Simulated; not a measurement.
## Two states of Li2NbF6

```yaml
crystal:
  lattice:
    - [2.49033, 4.54491, 0.01892]
    - [-2.40633, 4.49641, -0.06145]
    - [0.07476, -0.02285, 4.79596]
  atoms:
    - { symbol: Nb, position: [0.99768, 0.00660, 0.00191] }
    - { symbol: F, position: [0.32928, 0.67252, 0.26673] }
    - { symbol: F, position: [0.00310, 0.32938, 0.26098] }
    - { symbol: F, position: [0.67087, 0.00097, 0.25257] }
    - { symbol: F, position: [0.00468, 0.68391, 0.74494] }
    - { symbol: F, position: [0.67723, 0.33269, 0.73483] }
    - { symbol: F, position: [0.33466, 0.98783, 0.73027] }
    - { symbol: Li, position: [0.33291, 0.33071, 0.49685] }
    - { symbol: Li, position: [0.65682, 0.68037, 0.50071] }
```

Level: r2SCAN, with U_eff = 3.09 eV on Nb d (all-electron-ortho-atomic projectors); 500 eV; 4×4×4 Γ-centred mesh; gaussian occupations (width 0.0753 eV); the program, fixed geometry.

State A: no moments (no spin polarisation). State B: Nb1 up (collinear spin).

Task: Compare the two self-consistent states.

Result: State B is lower by 122.0 meV an atom at zero smearing; in free energy at this smearing B lies -120.3 meV an atom from A.

```
state  free energy (meV/atom)  largest moment in a small sphere (μB)  net moment (μB/cell)  gap on mesh (eV)  pressure (GPa)  largest force (eV/Å)
    A                   120.3                                   0.00                  0.00             metal           -10.2                  1.38
    B                     0.0                                   0.53                  1.00              2.46            -9.8                  1.38
```

Origin: a strained cell with displaced atoms, so it need not be a known compound. Caveats: odd electron count without spin polarisation, so a magnetic state may lie lower; the Fermi level lies in a narrow band between gaps, which spin or distortion may split; the k mesh is coarse if the cell is a metal.

Of two timed runs behind this (inputs of 9 atoms), the shorter took 93 s of wall time and the longer 1.7 min, on 2 threads (processor not recorded). The program was a development build.
